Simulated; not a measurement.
# Pr₃Br₂: rattling a relaxed structure

The cell was found from a structure generator's guess, not taken from experiment.

Method: DFT PBE, scalar-relativistic, plane waves, PAW, and for the lanthanide a 4f-in-core norm-conserving potential. Settings: cutoff 660 eV, Γ-centred mesh 12×12×4 on the computed 5-atom cell, Gaussian smearing of 0.10 eV; no spin polarisation.

The cell below (5 atoms, space group P-3m1 (No. 164)) is relaxed within its symmetry.

```cif
data_structure
_symmetry_space_group_name_H-M 'P 1'
_symmetry_Int_Tables_number 1
_cell_length_a 3.7551
_cell_length_b 3.7551
_cell_length_c 12.5868
_cell_angle_alpha 90.000
_cell_angle_beta 90.000
_cell_angle_gamma 120.000
_cell_volume 153.70
loop_
_atom_site_label
_atom_site_type_symbol
_atom_site_fract_x
_atom_site_fract_y
_atom_site_fract_z
_atom_site_occupancy
Pr1 Pr 0.33333 0.66667 0.11533 1
Pr2 Pr 0.00000 0.00000 0.50000 1
Pr3 Pr 0.66667 0.33333 0.88467 1
Br1 Br 0.66667 0.33333 0.31751 1
Br2 Br 0.33333 0.66667 0.68249 1
```

For the test a repeat of it with 10 atoms (edges 3.76, 3.76, 25.17 Å) was strained at random (σ = 1.5 % a component), the atoms were moved at random (σ = 0.15 Å), and all was relaxed again on a coarse 6×6×1 mesh (in the run’s order of axes) with 0.20 eV smearing, with no symmetry imposed.

An odd number of valence electrons (the lanthanide is held trivalent, its 4f shell in the core) allows no gap without spin; another valence of the lanthanide, a larger cell or a magnetic state could open one. The cell is a metal run without spin; a magnetic state may lie lower.

Problem. Does it come back?

Solution. It returns, within 1 meV/atom of the unmoved cell on that mesh and with the same symmetry when read at 0.1 Å (P1 at 0.01 Å, so small strains and shifts remain). No instability shows in this cell; modes of other wave vectors, which need another repeat, aren't tested.

The lanthanide is trivalent by construction, without f bands, f moments or other valences.

Wall-clock times, where recorded: PBE single point (10 atoms), 20 s; PBE cell relaxation (2 runs, 5 to 10 atoms), 1.9 to 7.3 min each. They ran on one thread of Arm Neoverse V1. Launch command: `dft run input.yaml --threads 1 --pin off --max-ram 2560MiB --backend cpu --events-out ev --progress --plain --runs-dir out`. Each time covers all that its run computed. The hosts were shared with other jobs. The program was a development build.
